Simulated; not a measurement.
## Eigenvalues along a path: CaF₂ (Ni2In type)

```
Ca F
1.0
     3.53146    0.00000    0.00000
    -1.76573    3.05834    0.00000
     0.00000    0.00000    4.44812
Ca F
2 4
Direct
  0.33333 0.66667 0.25000
  0.66667 0.33333 0.75000
  0.00000 0.00000 0.00000
  0.00000 0.00000 0.50000
  0.33333 0.66667 0.75000
  0.66667 0.33333 0.25000
```

The cell comes from a relaxation on PAW files under the same functional, begun from a prototype that needn't be the stable phase.

All numbers are PBE results (scalar-relativistic) from the program, with a Γ-centred 10×10×7 k mesh, Fermi–Dirac smearing of 0.08 eV, no spin polarisation. Methods: LAPW: all electrons, basis error target 1 meV/atom.

This run: volume at 0.62 of the series' base cell.

The structure type is held throughout; the real material can change phase at far lower pressure.

Path points, in fractions of the reciprocal vectors: Γ (0.000, 0.000, 0.000), M (0.500, 0.000, 0.000), K (0.333, 0.333, 0.000), A (0.000, 0.000, 0.500), L (0.500, 0.000, 0.500), H (0.333, 0.333, 0.500). Levels in eV from the valence-band top; bands 11 to 36, counted from the lowest band of the run. The gap is 5.94 eV, the pressure 91.3 GPa.

```
# k(1/Å) point b11 b12 b13 b14 b15 b16 b17 b18 b19 b20 b21 b22 b23 b24 b25 b26 b27 b28 b29 b30 b31 b32 b33 b34 b35 b36
0.000 Γ -23.40 -23.03 -21.76 -21.16 -18.26 -18.26 -17.98 -17.85 -17.85 -17.59 -6.17 -6.17 -4.70 -4.57 -4.57 -3.99 -3.79 -2.89 -2.89 -1.45 -1.45 0.00 6.28 6.28 7.76 10.24
0.257 - -23.52 -23.18 -21.67 -21.28 -18.33 -18.10 -18.06 -17.84 -17.64 -17.63 -5.98 -5.83 -5.43 -4.46 -4.06 -3.96 -3.71 -2.96 -2.69 -1.82 -1.52 -0.03 6.48 6.69 7.90 9.79
0.514 - -23.80 -23.47 -21.59 -21.44 -18.48 -18.27 -17.84 -17.75 -17.65 -17.22 -5.92 -5.48 -4.92 -4.42 -4.20 -4.04 -3.19 -3.13 -2.45 -2.23 -1.70 -0.11 6.98 7.52 8.28 9.26
0.770 - -24.07 -23.69 -21.94 -21.16 -18.61 -18.52 -17.87 -17.86 -17.19 -16.82 -6.04 -4.89 -4.74 -4.23 -4.09 -3.94 -3.54 -3.28 -2.38 -1.97 -1.73 -0.20 7.51 7.72 8.72 8.86
1.027 M -24.19 -23.76 -22.08 -21.03 -18.65 -18.64 -17.92 -17.87 -17.03 -16.63 -6.05 -4.86 -4.59 -4.12 -4.11 -3.83 -3.65 -3.35 -2.22 -2.12 -1.51 -0.24 7.56 7.74 8.49 8.98
1.175 - -24.15 -23.78 -22.20 -21.02 -18.62 -18.50 -17.96 -17.91 -16.99 -16.66 -6.00 -4.86 -4.83 -4.28 -4.17 -3.89 -3.33 -3.12 -2.23 -2.10 -1.54 -0.25 6.99 8.33 8.51 8.99
1.324 - -24.07 -23.81 -22.47 -20.99 -18.57 -18.15 -18.07 -18.01 -16.91 -16.77 -5.84 -5.15 -4.85 -4.56 -4.53 -3.60 -2.99 -2.69 -2.24 -2.04 -1.64 -0.26 6.44 8.55 8.94 9.02
1.472 - -23.95 -23.85 -22.75 -20.95 -18.47 -18.21 -18.08 -17.77 -16.89 -16.87 -5.61 -5.38 -4.91 -4.84 -4.71 -3.41 -2.81 -2.29 -2.17 -2.00 -1.80 -0.28 6.07 8.54 9.04 9.07
1.620 K -23.88 -23.88 -22.86 -20.93 -18.36 -18.36 -18.11 -17.60 -16.91 -16.91 -5.45 -5.45 -5.13 -4.80 -4.80 -3.35 -2.76 -2.06 -2.06 -1.99 -1.99 -0.29 5.94 8.50 9.04 9.04
1.917 - -23.94 -23.84 -22.48 -21.05 -18.48 -18.08 -18.03 -17.92 -17.20 -16.76 -5.86 -5.02 -4.87 -4.73 -4.64 -3.64 -2.81 -2.53 -2.45 -1.89 -1.86 -0.25 6.36 8.87 8.95 9.06
2.213 - -23.84 -23.59 -21.81 -21.35 -18.32 -18.25 -17.92 -17.82 -17.64 -17.06 -6.02 -5.22 -4.60 -4.43 -4.37 -4.34 -2.94 -2.83 -2.72 -2.23 -1.69 -0.15 6.82 8.08 8.42 9.19
2.510 - -23.56 -23.22 -21.64 -21.32 -18.32 -18.09 -18.08 -17.84 -17.65 -17.58 -5.94 -5.70 -5.51 -4.44 -4.06 -4.03 -3.58 -2.95 -2.66 -1.93 -1.53 -0.04 6.52 6.84 7.95 9.69
2.806 Γ -23.40 -23.03 -21.76 -21.16 -18.26 -18.26 -17.98 -17.85 -17.85 -17.59 -6.17 -6.17 -4.70 -4.57 -4.57 -3.99 -3.79 -2.89 -2.89 -1.45 -1.45 0.00 6.28 6.28 7.76 10.24
2.983 - -23.43 -23.15 -21.62 -21.16 -18.24 -18.24 -17.95 -17.87 -17.87 -17.55 -6.15 -6.15 -4.72 -4.72 -4.59 -4.16 -3.88 -2.75 -2.75 -1.48 -1.48 -0.21 6.45 6.45 8.11 10.36
3.160 - -23.50 -23.37 -21.36 -21.13 -18.20 -18.20 -17.91 -17.91 -17.85 -17.47 -6.07 -6.07 -5.04 -5.04 -4.52 -4.51 -3.84 -2.45 -2.45 -1.55 -1.55 -0.77 6.95 6.95 8.98 10.41
3.336 - -23.58 -23.53 -21.17 -21.10 -18.13 -18.13 -17.97 -17.97 -17.69 -17.44 -5.92 -5.92 -5.40 -5.40 -4.84 -4.76 -3.26 -2.14 -2.14 -1.69 -1.69 -1.57 7.72 7.72 9.59 9.59
3.513 A -23.60 -23.60 -21.09 -21.09 -18.05 -18.05 -18.05 -18.05 -17.53 -17.53 -5.70 -5.70 -5.70 -5.70 -4.93 -4.93 -2.44 -2.44 -1.88 -1.88 -1.88 -1.88 8.64 8.64 8.64 8.64
3.770 - -23.71 -23.71 -21.15 -21.15 -18.08 -18.08 -17.97 -17.97 -17.46 -17.46 -5.58 -5.58 -5.54 -5.54 -4.87 -4.87 -2.71 -2.71 -1.94 -1.94 -1.74 -1.74 8.67 8.67 8.69 8.69
4.026 - -23.94 -23.94 -21.33 -21.33 -18.16 -18.16 -17.86 -17.86 -17.20 -17.20 -5.48 -5.48 -5.16 -5.16 -4.82 -4.82 -2.80 -2.80 -2.08 -2.08 -1.71 -1.71 8.73 8.73 8.78 8.78
4.283 - -24.14 -24.14 -21.53 -21.53 -18.24 -18.24 -17.81 -17.81 -16.85 -16.85 -5.63 -5.63 -4.80 -4.80 -4.72 -4.72 -2.41 -2.41 -2.27 -2.27 -1.85 -1.85 8.76 8.76 8.88 8.88
4.540 L -24.22 -24.22 -21.61 -21.61 -18.27 -18.27 -17.79 -17.79 -16.69 -16.69 -5.77 -5.77 -4.75 -4.75 -4.52 -4.52 -2.36 -2.36 -2.25 -2.25 -1.86 -1.86 8.76 8.76 8.97 8.97
4.688 - -24.21 -24.21 -21.68 -21.68 -18.18 -18.18 -17.79 -17.79 -16.71 -16.71 -5.89 -5.89 -4.83 -4.83 -4.30 -4.30 -2.49 -2.49 -2.18 -2.18 -1.80 -1.80 8.69 8.69 9.05 9.05
4.836 - -24.19 -24.19 -21.85 -21.85 -17.98 -17.98 -17.77 -17.77 -16.78 -16.78 -6.14 -6.14 -4.84 -4.84 -4.00 -4.00 -2.63 -2.63 -2.20 -2.20 -1.64 -1.64 8.56 8.56 9.22 9.22
4.985 - -24.16 -24.16 -22.00 -22.00 -17.80 -17.80 -17.75 -17.75 -16.84 -16.84 -6.34 -6.34 -4.79 -4.79 -3.82 -3.82 -2.68 -2.68 -2.26 -2.26 -1.50 -1.50 8.46 8.46 9.43 9.43
5.133 H -24.15 -24.15 -22.06 -22.06 -17.76 -17.76 -17.71 -17.71 -16.86 -16.86 -6.42 -6.42 -4.75 -4.75 -3.77 -3.77 -2.68 -2.68 -2.30 -2.30 -1.44 -1.44 8.42 8.42 9.64 9.64
5.430 - -24.14 -24.14 -21.85 -21.85 -17.92 -17.92 -17.73 -17.73 -16.90 -16.90 -6.13 -6.13 -4.91 -4.91 -3.94 -3.94 -2.74 -2.74 -2.14 -2.14 -1.65 -1.65 8.54 8.54 9.13 9.13
5.726 - -24.00 -24.00 -21.45 -21.45 -18.10 -18.10 -17.81 -17.81 -17.16 -17.16 -5.59 -5.59 -5.21 -5.21 -4.47 -4.47 -2.89 -2.89 -1.97 -1.97 -1.80 -1.80 8.63 8.63 8.89 8.89
6.023 - -23.74 -23.74 -21.18 -21.18 -18.09 -18.09 -17.95 -17.95 -17.44 -17.44 -5.55 -5.55 -5.52 -5.52 -4.85 -4.85 -2.77 -2.77 -1.94 -1.94 -1.73 -1.73 8.65 8.65 8.73 8.73
6.319 A -23.60 -23.60 -21.09 -21.09 -18.05 -18.05 -18.05 -18.05 -17.53 -17.53 -5.70 -5.70 -5.70 -5.70 -4.93 -4.93 -2.44 -2.44 -1.88 -1.88 -1.88 -1.88 8.64 8.64 8.64 8.64
```

The run behind this (6 atoms in its input) took 17 s of wall time on 2 threads of Intel Xeon 6975P-C (Granite Rapids), with a peak memory of 0.56 GiB. The command was `dft run input.yaml --threads 2 --pin off --max-ram 5120MiB --backend cpu --events-out ev --progress --plain --runs-dir out`. The host was shared, so the time is rough. The program was a development build.
